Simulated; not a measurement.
# A sheet of AsP under strain

A free-standing layer, 2 atoms in a cell of 3.424 × 3.424 Å at 120° (honeycomb type), 1.32 Å between its outer nuclei, built from a prototype, its stability not tested in these runs. The program: PBE+D3(BJ), PAW, 420 eV, 9×9×1 mesh. It is strained by x per cent equally along both axes, atoms relaxed; y is the tensile stress along x per length. The small cell can't ripple, as a free sheet would under compression.

```
x (%) y (N/m)
 -4.0    -3.62
 -2.0    -1.65
  0.0     0.00
  2.0     1.38
  4.0     2.52
  7.0        ?
```

**Question.** Fit y = c1 x + c2 x² to the other rows, give the stiffness, and predict the missing row.

**Answer.** Least squares on the rows shown. y = 0.7655 x − 0.03434 x². The stiffness C11 + C12 is 100 c1 = 77 N/m, and the parabola would peak at x = 11 %, far outside the rows, so that is no strength. At x = 7.0 the fit asked for gives 3.68 N/m. The run gave 3.88 N/m, so the fit is 0.20 N/m too low, 2.7 % of the span of the series, against an rms of 0.01 N/m on the fitted rows. The row lies outside the fitted range. With a term in x³ added, a fit to the same known rows predicts 3.88 N/m, so most of the miss is curvature that the known rows already hold.

Wall times with 2 atoms in the input, where recorded: PBE+D3(BJ) cell relaxation, 11 s; PBE+D3(BJ) relaxation (5 runs), 18 to 28 s each. They ran on one thread (processor not recorded). Each time covers all that its run computed. The program was a development build.
